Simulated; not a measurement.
# SnO2 monolayer (1T): modes against uniaxial strain along a, the zigzag direction, with the width clamped

Aim: how do the optical modes of SnO2 monolayer (1T) shift and split under this strain?

Calculated with an electronic-structure code; DFT PBE, scalar-relativistic, plane waves, PAW; PAW set soft_1.

Report form: the programs' logs are mostly left out.

## (1) Starting point

The cell holds 3 atoms: 1 Sn and 2 O. Its edges and angles: a = 3.320 Å, b = 3.320 Å, c = 28.308 Å, α = 90.0°, β = 90.0°, γ = 120.0°. Vacuum lies along c. The height across the vacuum is the one that the program set for its solve, not the one typed.

Structure file:

```cif
data_structure
_symmetry_space_group_name_H-M 'P 1'
_symmetry_Int_Tables_number 1
_cell_length_a 3.3200
_cell_length_b 3.3200
_cell_length_c 28.3080
_cell_angle_alpha 90.000
_cell_angle_beta 90.000
_cell_angle_gamma 120.000
_cell_volume 270.22
loop_
_atom_site_label
_atom_site_type_symbol
_atom_site_fract_x
_atom_site_fract_y
_atom_site_fract_z
_atom_site_occupancy
Sn1 Sn 0.00000 0.00000 0.35326 1
O2 O 0.33333 0.66667 0.39307 1
O3 O 0.66667 0.33333 0.31344 1
```

## (2) A rough relaxation first

A rough relaxation comes first, because large forces or stress need no tight tolerances yet. The program lengthens the typed cell of 20.0 Å along the normal to 28.3 Å, as its cut-off of the electrostatics needs, and moves no atom.

input.yaml

```yaml
crystal:
  lattice:
    - [3.32, 0.0, 0.0]
    - [-1.66, 2.8752, 0.0]
    - [0.0, 0.0, 20.0]
  atoms:
    - { symbol: Sn, position: [0.0, 0.0, 0.5] }
    - { symbol: O, position: [0.333333, 0.666667, 0.55635] }
    - { symbol: O, position: [0.666667, 0.333333, 0.44365] }
  periodic: [true, true, false]
kpoints:
  mp_grid: { grid: [9, 9, 1] }
hamiltonian:
  xc: pbe
  pseudopotentials: { kind: paw, paw: { folder: soft_1 } }
scf:
  occupations: { method: gaussian, width: 0.1 }
output:
  forces: true
  stress: true
  eigenvalues: true
relax:
  adjacent_minimum: "off"
  f_tol: 0.05
  max_steps: 80
  cell: { stress_2d_tol: 0.02 }
```

Started as:

```
dft run input.yaml --threads 4 --pin off --max-ram 16384MiB --backend cpu --events-out ev --progress --plain --runs-dir out
```

Run time: 8.3 s. Hardware: 4 threads of Arm Neoverse V2, shared host; peak memory 0.51 GiB.

The steps of the relaxation:

| step | energy less that of the first step (eV) | largest force component (eV/Å) | volume (Å³) |
| --- | --- | --- | --- |
| 1 | 0.0000 | 1.6935 | 270.22 |
| 2 | -0.2911 | 0.5404 | 265.17 |
| 3 | -0.3466 | 0.0027 | 257.20 |
| 4 | -0.3481 | 0.0080 | 255.34 |
| 5 | -0.3480 | 0.0001 | 255.60 |
| 6* | -0.3450 | 0.0000 | 255.60 |
| 7 | -0.3451 | 0.0004 | 255.34 |
| 8* | -0.3450 | 0.0004 | 255.34 |

Relaxation steps marked * repeat the geometry before them on a plane-wave basis chosen anew for their cell, so energy and pressure can jump there.

The run keeps the 12 symmetry operations that it works with, so distortions that break them were not tested.

| cell as run | before | after | change |
| --- | --- | --- | --- |
| a (Å) | 3.320 | 3.227 | -2.8 % |
| b (Å) | 3.320 | 3.227 | -2.8 % |

The atoms that moved most (Å, along periodic axes as changes of fractional coordinates times the final cell, across vacuum about the mean position):

| atom | dx | dy | dz | length |
| --- | --- | --- | --- | --- |
| O3 | 0.000 | 0.000 | 0.116 | 0.116 |
| O2 | 0.000 | 0.000 | -0.116 | 0.116 |

Final coordinates:

```cif
data_structure
_symmetry_space_group_name_H-M 'P 1'
_symmetry_Int_Tables_number 1
_cell_length_a 3.2273
_cell_length_b 3.2273
_cell_length_c 28.3080
_cell_angle_alpha 90.000
_cell_angle_beta 90.000
_cell_angle_gamma 120.000
_cell_volume 255.34
loop_
_atom_site_label
_atom_site_type_symbol
_atom_site_fract_x
_atom_site_fract_y
_atom_site_fract_z
_atom_site_occupancy
Sn1 Sn 0.00000 0.00000 0.35326 1
O2 O 0.33333 0.66667 0.38898 1
O3 O 0.66667 0.33333 0.31753 1
```

Numbers from this step:

```yaml
gap_on_the_k_mesh: 2.620 eV
area_per_atom: 3.007 Å²
```

The relaxation ends with a largest force component of 4.2e-4 eV/Å.

## (3) Bringing the structure to rest

Harmonic phonons are second derivatives at a point where the forces vanish, and they are wanted at zero stress, so atoms and cell are relaxed first.

input.yaml

```yaml
crystal:
  lattice:
    - [3.2272770113, 0.0, 0.0]
    - [-1.6136385057, 2.7949038768, 0.0]
    - [0.0, 0.0, 28.308]
  atoms:
    - { symbol: Sn, position: [0.0, 0.0, 0.3532570298] }
    - { symbol: O, position: [0.3333333333, 0.6666666667, 0.3889838098] }
    - { symbol: O, position: [0.6666666667, 0.3333333333, 0.3175302498] }
  periodic: [true, true, false]
kpoints:
  mp_grid: { grid: [9, 9, 1] }
hamiltonian:
  xc: pbe
  pseudopotentials: { kind: paw, paw: { folder: soft_1 } }
scf:
  occupations: { method: gaussian, width: 0.02 }
output:
  forces: true
  stress: true
  eigenvalues: true
  write_density: true
  write_potential: true
  elf: true
  volumetric_format: npy
relax:
  adjacent_minimum: "off"
  f_tol: 0.005
  max_steps: 80
  cell: { stress_2d_tol: 0.02 }
```

Elapsed: 2.6 s, on 4 threads; peak memory 0.51 GiB.

Little changed from the start: no atom moved by 0.005 Å and no cell edge by 0.1 %.

ELF in the ac plane at fractional y = 0.000, with atoms of Sn within 0.2 Å of it. It is the smooth field of the valence electrons, not physical close to the nuclei.

Values, 24 rows by 14 columns, each cell a mean:
```
0.00 0.00 0.00 0.00 0.00 0.00 0.00 0.00 0.00 0.00 0.00 0.00 0.00 0.00
0.00 0.00 0.00 0.00 0.00 0.00 0.00 0.00 0.00 0.00 0.00 0.00 0.00 0.00
0.00 0.00 0.00 0.00 0.00 0.00 0.00 0.00 0.00 0.00 0.00 0.00 0.00 0.00
0.00 0.00 0.00 0.00 0.00 0.00 0.00 0.00 0.00 0.00 0.00 0.00 0.00 0.00
0.00 0.00 0.00 0.00 0.00 0.00 0.00 0.00 0.00 0.00 0.00 0.00 0.00 0.00
0.00 0.00 0.00 0.00 0.00 0.00 0.00 0.00 0.00 0.00 0.00 0.00 0.00 0.00
0.00 0.00 0.00 0.00 0.00 0.00 0.00 0.00 0.00 0.00 0.00 0.00 0.00 0.00
0.00 0.00 0.00 0.00 0.00 0.00 0.00 0.00 0.00 0.00 0.00 0.00 0.00 0.00
0.00 0.00 0.00 0.00 0.00 0.00 0.00 0.00 0.00 0.00 0.00 0.00 0.00 0.00
0.00 0.00 0.00 0.00 0.00 0.00 0.00 0.00 0.00 0.00 0.00 0.00 0.00 0.00
0.00 0.00 0.00 0.00 0.00 0.00 0.00 0.00 0.00 0.00 0.00 0.00 0.00 0.00
0.00 0.00 0.00 0.00 0.00 0.00 0.00 0.00 0.00 0.00 0.00 0.00 0.00 0.00
0.00 0.00 0.00 0.00 0.00 0.00 0.01 0.01 0.01 0.00 0.00 0.00 0.00 0.00
0.01 0.01 0.02 0.03 0.08 0.14 0.19 0.20 0.18 0.12 0.07 0.03 0.02 0.01
0.13 0.14 0.15 0.18 0.27 0.42 0.50 0.53 0.50 0.39 0.25 0.17 0.14 0.14
0.02 0.03 0.09 0.17 0.19 0.19 0.21 0.21 0.21 0.19 0.19 0.16 0.08 0.03
0.12 0.13 0.13 0.16 0.27 0.42 0.51 0.53 0.50 0.39 0.24 0.15 0.13 0.13
0.01 0.01 0.01 0.02 0.05 0.10 0.14 0.15 0.13 0.09 0.05 0.02 0.01 0.01
0.00 0.00 0.00 0.00 0.00 0.00 0.00 0.00 0.00 0.00 0.00 0.00 0.00 0.00
0.00 0.00 0.00 0.00 0.00 0.00 0.00 0.00 0.00 0.00 0.00 0.00 0.00 0.00
0.00 0.00 0.00 0.00 0.00 0.00 0.00 0.00 0.00 0.00 0.00 0.00 0.00 0.00
0.00 0.00 0.00 0.00 0.00 0.00 0.00 0.00 0.00 0.00 0.00 0.00 0.00 0.00
0.00 0.00 0.00 0.00 0.00 0.00 0.00 0.00 0.00 0.00 0.00 0.00 0.00 0.00
0.00 0.00 0.00 0.00 0.00 0.00 0.00 0.00 0.00 0.00 0.00 0.00 0.00 0.00
```
Columns run along a (3.2 Å), rows up along c (28.3 Å). Atoms in or near the plane, at fractional coordinates: Sn at (0.00, 0.35).

Electrostatic potential energy in the ac plane at fractional y = 0.000, with atoms of Sn within 0.2 Å of it. With pseudopotentials it is smooth inside the atoms' cores, unlike the true potential.

Ten even steps from '0' (-19 eV) to '9' (0 eV), each cell a mean:
```
99999999999999999
99999999999999999
99999999999999999
99999999999999999
99999999999999999
99999999999999999
99999999999999999
99999999999999999
99999999999999999
99999999999999999
99999999999999999
99999999999999999
99999999999999999
99999999999999999
33345677777765433
76200035665300026
44456778888776544
99999999999999999
99999999999999999
99999999999999999
99999999999999999
99999999999999999
99999999999999999
99999999999999999
```
Columns run along a (3.2 Å; values clipped at the 3rd and 97th percentile), rows up along c (28.3 Å). Atoms in or near the plane, at fractional coordinates: Sn at (0.00, 0.35).

Valence density in the ac plane at fractional y = 0.000, with atoms of Sn within 0.2 Å of it. It is the smooth field of the valence electrons, not physical close to the nuclei.

Values in units of 1e0 e/Å³, 24 rows by 14 columns, each cell a mean:
```
0.0 0.0 0.0 0.0 0.0 0.0 0.0 0.0 0.0 0.0 0.0 0.0 0.0 0.0
0.0 0.0 0.0 0.0 0.0 0.0 0.0 0.0 0.0 0.0 0.0 0.0 0.0 0.0
0.0 0.0 0.0 0.0 0.0 0.0 0.0 0.0 0.0 0.0 0.0 0.0 0.0 0.0
0.0 0.0 0.0 0.0 0.0 0.0 0.0 0.0 0.0 0.0 0.0 0.0 0.0 0.0
0.0 0.0 0.0 0.0 0.0 0.0 0.0 0.0 0.0 0.0 0.0 0.0 0.0 0.0
0.0 0.0 0.0 0.0 0.0 0.0 0.0 0.0 0.0 0.0 0.0 0.0 0.0 0.0
0.0 0.0 0.0 0.0 0.0 0.0 0.0 0.0 0.0 0.0 0.0 0.0 0.0 0.0
0.0 0.0 0.0 0.0 0.0 0.0 0.0 0.0 0.0 0.0 0.0 0.0 0.0 0.0
0.0 0.0 0.0 0.0 0.0 0.0 0.0 0.0 0.0 0.0 0.0 0.0 0.0 0.0
0.0 0.0 0.0 0.0 0.0 0.0 0.0 0.0 0.0 0.0 0.0 0.0 0.0 0.0
0.0 0.0 0.0 0.0 0.0 0.0 0.0 0.0 0.0 0.0 0.0 0.0 0.0 0.0
0.0 0.0 0.0 0.0 0.0 0.0 0.0 0.0 0.0 0.0 0.0 0.0 0.0 0.0
0.0 0.0 0.0 0.0 0.0 0.0 0.0 0.0 0.0 0.0 0.0 0.0 0.0 0.0
0.0 0.0 0.0 0.0 0.0 0.0 0.0 0.0 0.0 0.0 0.0 0.0 0.0 0.0
0.9 0.7 0.5 0.3 0.2 0.3 0.3 0.3 0.3 0.2 0.2 0.3 0.5 0.8
8.9 7.2 4.2 1.6 0.5 0.3 0.3 0.3 0.3 0.3 0.6 1.9 4.6 7.6
0.4 0.4 0.2 0.2 0.2 0.2 0.3 0.3 0.3 0.2 0.2 0.2 0.3 0.4
0.0 0.0 0.0 0.0 0.0 0.0 0.0 0.0 0.0 0.0 0.0 0.0 0.0 0.0
0.0 0.0 0.0 0.0 0.0 0.0 0.0 0.0 0.0 0.0 0.0 0.0 0.0 0.0
0.0 0.0 0.0 0.0 0.0 0.0 0.0 0.0 0.0 0.0 0.0 0.0 0.0 0.0
0.0 0.0 0.0 0.0 0.0 0.0 0.0 0.0 0.0 0.0 0.0 0.0 0.0 0.0
0.0 0.0 0.0 0.0 0.0 0.0 0.0 0.0 0.0 0.0 0.0 0.0 0.0 0.0
0.0 0.0 0.0 0.0 0.0 0.0 0.0 0.0 0.0 0.0 0.0 0.0 0.0 0.0
0.0 0.0 0.0 0.0 0.0 0.0 0.0 0.0 0.0 0.0 0.0 0.0 0.0 0.0
```
Columns run along a (3.2 Å), rows up along c (28.3 Å). Atoms in or near the plane, at fractional coordinates: Sn at (0.00, 0.35).

## (4) Tight relaxation

Phonons need small forces and stress, so the relaxation is finished with tight tolerances on 9×9×1 k points.

Edit input.yaml of step 3 so:

```diff
@@ -16,3 +16,3 @@
 scf:
-  occupations: { method: gaussian, width: 0.02 }
+  occupations: { method: fixed }
 output:
@@ -27,4 +27,4 @@
   adjacent_minimum: "off"
-  f_tol: 0.005
-  max_steps: 80
-  cell: { stress_2d_tol: 0.02 }
+  f_tol: 0.001
+  max_steps: 60
+  cell: { stress_2d_tol: 0.002 }
```

Wall time 3 s (4 threads); peak memory 0.51 GiB.

Little changed from the start: no atom moved by 0.005 Å and no cell edge by 0.1 %.

Valence density in the ac plane at fractional y = 0.000, with atoms of Sn within 0.2 Å of it. It is the smooth field of the valence electrons, not physical close to the nuclei.

Ten steps, logarithmic in the rise over the least value, from '0' (0.00 × 1e0 e/Å³) to '9' (9.12 × 1e0 e/Å³), each cell a mean:
```
00000000000000000
00000000000000000
00000000000000000
00000000000000000
00000000000000000
00000000000000000
00000000000000000
00000000000000000
00000000000000000
00000000000000000
00000000000000000
00000000000000000
00000000000000000
00000000000000000
54432223333222344
99875332222335789
33322222332222233
00000000000000000
00000000000000000
00000000000000000
00000000000000000
00000000000000000
00000000000000000
00000000000000000
```
Columns run along a (3.2 Å), rows up along c (28.3 Å). Atoms in or near the plane, at fractional coordinates: Sn at (0.00, 0.35).

Electrostatic potential energy in the ac plane at fractional y = 0.000, with atoms of Sn within 0.2 Å of it. With pseudopotentials it is smooth inside the atoms' cores, unlike the true potential.

Ten even steps from '0' (-19 eV) to '9' (0 eV), each cell a mean:
```
99999999999999999
99999999999999999
99999999999999999
99999999999999999
99999999999999999
99999999999999999
99999999999999999
99999999999999999
99999999999999999
99999999999999999
99999999999999999
99999999999999999
99999999999999999
99999999999999999
33345677777765433
76200035665300026
44456778888776544
99999999999999999
99999999999999999
99999999999999999
99999999999999999
99999999999999999
99999999999999999
99999999999999999
```
Columns run along a (3.2 Å; values clipped at the 3rd and 97th percentile), rows up along c (28.3 Å). Atoms in or near the plane, at fractional coordinates: Sn at (0.00, 0.35).

ELF in the ac plane at fractional y = 0.000, with atoms of Sn within 0.2 Å of it. It is the smooth field of the valence electrons, not physical close to the nuclei.

Values, 24 rows by 14 columns, each cell a mean:
```
0.00 0.00 0.00 0.00 0.00 0.00 0.00 0.00 0.00 0.00 0.00 0.00 0.00 0.00
0.00 0.00 0.00 0.00 0.00 0.00 0.00 0.00 0.00 0.00 0.00 0.00 0.00 0.00
0.00 0.00 0.00 0.00 0.00 0.00 0.00 0.00 0.00 0.00 0.00 0.00 0.00 0.00
0.00 0.00 0.00 0.00 0.00 0.00 0.00 0.00 0.00 0.00 0.00 0.00 0.00 0.00
0.00 0.00 0.00 0.00 0.00 0.00 0.00 0.00 0.00 0.00 0.00 0.00 0.00 0.00
0.00 0.00 0.00 0.00 0.00 0.00 0.00 0.00 0.00 0.00 0.00 0.00 0.00 0.00
0.00 0.00 0.00 0.00 0.00 0.00 0.00 0.00 0.00 0.00 0.00 0.00 0.00 0.00
0.00 0.00 0.00 0.00 0.00 0.00 0.00 0.00 0.00 0.00 0.00 0.00 0.00 0.00
0.00 0.00 0.00 0.00 0.00 0.00 0.00 0.00 0.00 0.00 0.00 0.00 0.00 0.00
0.00 0.00 0.00 0.00 0.00 0.00 0.00 0.00 0.00 0.00 0.00 0.00 0.00 0.00
0.00 0.00 0.00 0.00 0.00 0.00 0.00 0.00 0.00 0.00 0.00 0.00 0.00 0.00
0.00 0.00 0.00 0.00 0.00 0.00 0.00 0.00 0.00 0.00 0.00 0.00 0.00 0.00
0.00 0.00 0.00 0.00 0.00 0.00 0.01 0.01 0.01 0.00 0.00 0.00 0.00 0.00
0.01 0.01 0.02 0.03 0.08 0.14 0.19 0.20 0.18 0.12 0.07 0.03 0.02 0.01
0.13 0.14 0.15 0.18 0.27 0.42 0.50 0.53 0.50 0.39 0.25 0.17 0.14 0.14
0.02 0.03 0.09 0.17 0.19 0.19 0.21 0.21 0.21 0.19 0.19 0.16 0.08 0.03
0.12 0.13 0.13 0.16 0.27 0.42 0.51 0.53 0.50 0.39 0.24 0.15 0.13 0.13
0.01 0.01 0.01 0.02 0.05 0.10 0.14 0.15 0.13 0.09 0.05 0.02 0.01 0.01
0.00 0.00 0.00 0.00 0.00 0.00 0.00 0.00 0.00 0.00 0.00 0.00 0.00 0.00
0.00 0.00 0.00 0.00 0.00 0.00 0.00 0.00 0.00 0.00 0.00 0.00 0.00 0.00
0.00 0.00 0.00 0.00 0.00 0.00 0.00 0.00 0.00 0.00 0.00 0.00 0.00 0.00
0.00 0.00 0.00 0.00 0.00 0.00 0.00 0.00 0.00 0.00 0.00 0.00 0.00 0.00
0.00 0.00 0.00 0.00 0.00 0.00 0.00 0.00 0.00 0.00 0.00 0.00 0.00 0.00
0.00 0.00 0.00 0.00 0.00 0.00 0.00 0.00 0.00 0.00 0.00 0.00 0.00 0.00
```
Columns run along a (3.2 Å), rows up along c (28.3 Å). Atoms in or near the plane, at fractional coordinates: Sn at (0.00, 0.35).

The largest force component left is 0.42 meV/Å, within the tolerances set.

## (5) Zone-centre response at rest

Phonons follow from the second derivative of the energy, found here by linear response.

The modes at rest are the reference of the series.

input.yaml, the sections that differ from step 4:

```yaml
output:
  eigenvalues: true
phonons:
  method: dfpt
# crystal, kpoints, hamiltonian, scf: as in step 4
# relax: removed
```

Elapsed: 18 s, on 4 threads; peak memory 0.8 GiB; 66 s of CPU time.

This step gave:

```
sum-rule residual before enforcement                    : 2.33e-4 eV/Å²
point group                                             : -3m
highest optical mode at the zone centre (no LO-TO term) : 524.3 cm⁻¹
lowest optical zone-centre mode                         : 381.1 cm⁻¹
```

Without the LO-TO term. Patterns of degenerate modes are one choice out of their space. Modes at Γ, with each element's share of the kinetic energy:

| mode | frequency (cm⁻¹) | symmetry | Sn % | O % |
| --- | --- | --- | --- | --- |
| 1 | 0.0 | acoustic | 79 | 21 |
| 2 | 0.0 | acoustic | 79 | 21 |
| 3 | 0.0 | acoustic | 79 | 21 |
| 4 | 381.1 | Eu | 21 | 79 |
| 5 | 381.1 | Eu | 21 | 79 |
| 6 | 429.9 | Eg | 0 | 100 |
| 7 | 429.9 | Eg | 0 | 100 |
| 8 | 474.1 | A1g | 0 | 100 |
| 9 | 524.3 | A2u | 21 | 79 |

Displacements in mode 5 (381.1 cm⁻¹), the largest set to 1:
```
Sn1 -0.27  0.00  0.00
O2   1.00  0.00  0.00
O3   1.00  0.00  0.00
```

Displacements in mode 9 (524.3 cm⁻¹), the largest set to 1:
```
Sn1  0.00  0.00 -0.27
O2   0.00  0.00  1.00
O3   0.00  0.00  1.00
```

Before it was imposed, the acoustic sum rule was missed by 2.3e-4 eV/Å². Small misses are needed for a sound result but don't prove that mesh and cutoff are converged. The lowest optical mode is real, 381 cm⁻¹.

## (6) Relaxation of a member: uniaxial strain of +5 % along a, the zigzag direction, with the width clamped

The cell takes a uniaxial strain of +5 % along a, the zigzag direction, with the width clamped. The cell is held, and the atoms relax in it.

input.yaml, the sections that differ from step 5:

```yaml
crystal:
  lattice:
    - [3.3886408618, 0.0, 0.0]
    - [-1.6943204309, 2.7949038768, 0.0]
    - [0.0, 0.0, 28.308]
  atoms:
    - { symbol: Sn, position: [0.0, 0.0, 0.3532570298] }
    - { symbol: O, position: [0.3329801142, 0.6659602284, 0.3880068082] }
    - { symbol: O, position: [0.6670198858, 0.3340397716, 0.3185072514] }
  periodic: [true, true, false]
output:
  forces: true
  stress: true
  eigenvalues: true
relax:
  adjacent_minimum: "off"
  f_tol: 0.001
  max_steps: 60
# kpoints, hamiltonian, scf: as in step 5
# phonons: removed
```

The job ended after 9.9 s (4 threads; peak memory 0.54 GiB).

The steps of the relaxation:

| step | energy less that of the first step (eV) | largest force component (eV/Å) |
| --- | --- | --- |
| 1 | 0.0000 | 0.0786 |
| 2 | -0.0005 | 0.0107 |
| 3 | -0.0005 | 0.0040 |
| 4 | -0.0005 | 0.0044 |
| 5 | -0.0005 | 0.0001 |

Relaxation step 4 was tried and not accepted.

The run keeps the 4 symmetry operations that it works with, so distortions that break them were not tested.

The relaxed structure:

```xyz
3
Lattice="3.3886 0.0000 0.0000 -1.6943 2.7949 0.0000 0.0000 0.0000 28.3080" Properties=species:S:1:pos:R:3
Sn    0.0000    0.0000   10.0000
O     0.0000    1.8599   10.9772
O     1.6943    0.9350    9.0228
```

Numbers from this step:

```
gap on the k-mesh : 2.158 eV
area per atom     : 3.157 Å²
```

The largest force component left is 0.051 meV/Å.

## (7) Modes of this member: uniaxial strain of +5 % along a, the zigzag direction, with the width clamped

The zone-centre modes follow for uniaxial strain of +5 % along a, the zigzag direction, with the width clamped.

input.yaml, the sections that differ from step 6:

```yaml
crystal:
  lattice:
    - [3.3886408618, 0.0, 0.0]
    - [-1.6943204309, 2.7949038768, 0.0]
    - [0.0, 0.0, 28.308]
  atoms:
    - { symbol: Sn, position: [0.0, 0.0, 0.3532570298] }
    - { symbol: O, position: [0.3327333773, 0.6654667546, 0.3877774562] }
    - { symbol: O, position: [0.6672666227, 0.3345332454, 0.3187366034] }
  periodic: [true, true, false]
output:
  eigenvalues: true
phonons:
  method: dfpt
# kpoints, hamiltonian, scf: as in step 6
# relax: removed
```

The job ended after 32 s (4 threads; peak memory 0.81 GiB).

This step gave:

* sum-rule residual before enforcement: 1.67e-4 eV/Å²
* point group: 2/m
* highest optical mode at the zone centre (no LO-TO term): 499.0 cm⁻¹
* lowest optical zone-centre mode: 317.1 cm⁻¹

Without the LO-TO term. Patterns of degenerate modes are one choice out of their space. Modes at Γ, with each element's share of the kinetic energy:

| mode | frequency (cm⁻¹) | symmetry | Sn % | O % |
| --- | --- | --- | --- | --- |
| 1 | 0.0 | acoustic | 79 | 21 |
| 2 | 0.0 | acoustic | 79 | 21 |
| 3 | 0.0 | acoustic | 79 | 21 |
| 4 | 317.1 | Au | 21 | 79 |
| 5 | 377.1 | Bu | 21 | 79 |
| 6 | 409.5 | Bg | 0 | 100 |
| 7 | 430.2 | Ag | 0 | 100 |
| 8 | 458.5 | Ag | 0 | 100 |
| 9 | 499.0 | Bu | 21 | 79 |

Displacements in mode 4 (317.1 cm⁻¹), the largest set to 1:
```
Sn1 -0.27  0.00  0.00
O2   1.00  0.00  0.00
O3   1.00  0.00  0.00
```

Displacements in mode 7 (430.2 cm⁻¹), the largest set to 1:
```
Sn1  0.00  0.00  0.00
O2   0.00  1.00 -0.55
O3   0.00 -1.00  0.55
```

The lowest optical mode is real, 317 cm⁻¹, and the highest lies at 499.0 cm⁻¹.

Between step 5 and this run (strain 5 %) the value for the highest optical mode at the zone centre (no LO-TO term) moves from 524 cm⁻¹ to 499 cm⁻¹ (-5 %).

[end of part 1 of 2]

[Logs are printed without paths, hosts, clocks, repeated set-up lines and the standing remarks that a program may print on its own settings, such as how far it seeks lower states.]

[Hosts, paths, dates, database ids (printed as entryN), source tags and the programs' standing remarks are cut or masked in the printed files.]
